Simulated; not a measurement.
Suppose Al3Si2I takes space group P-3m1 (No. 164), with Al on 2d and 1b; Si on 2d; I on 1a. Recipe of this trial structure of Al3Si2I: species swapped into a database cell of Ba2H3I, with Si on the Ba sites and Al on the H sites.

Level of theory: DFT PBE, scalar-relativistic, plane waves, PAW. Cutoff 420 eV, Γ-centred mesh, Gaussian smearing, no spin polarisation.

Energies over the elements count from the elements' standard structures at the same level, with no fitted energy shifts.

Task: Give the relaxed lattice parameters and positions.

Result:

Space group P-3m1 (No. 164). a = 4.106 Å, b = 4.106 Å, c = 8.785 Å, α = 90.00°, β = 90.00°, γ = 120.00°
```tsv
atom	site	symmetry	x	y	z
Al	2d	3m.	0.6667	0.3333	0.2583
Al	1b	-3m.	0.0000	0.0000	0.5000
Si	2d	3m.	0.6667	0.3333	0.6358
I	1a	-3m.	0.0000	0.0000	0.0000
```

Al on a site of symmetry 3m has 3 Si at 2.55 Å, 3 Al at 3.18 Å and 3 I at 3.28 Å; Al on a site of symmetry -3m is surrounded by 6 Si at 2.65 Å and 6 Al at 3.18 Å; Si has 6 Al at 2.55–2.65 Å; around I lie 6 Al at 3.28 Å. Another local minimum with the same sites may exist.

Task: And its energy and gap?

Result: The formation energy is +0.16 eV/atom. The gap on the 12×12×4 mesh of the 6-atom cell is 0 eV (a metal). It can't be a ground state, since the elements alone are lower.

The last run used Gaussian smearing of 0.10 eV. These runs have no spin–orbit coupling, which can matter for I. The reference form of I is held partly by dispersion forces, which this level lacks. Symmetry constrained the relaxation, so the result can be a saddle point. Another cell of the same search, in Amm2, lies 137 meV/atom lower, so this cell isn't the stable form at this level.

Cost: 3 of the runs behind this (PBE cell relaxation; inputs of 6 atoms) needed 16 s to 2 min of wall time each, on one thread of Arm Neoverse V2. Launch command: `dft run input.yaml --threads 1 --pin off --max-ram 2560MiB --backend cpu --events-out ev --progress --plain --runs-dir out`. The hosts were shared, and the program was a development build.
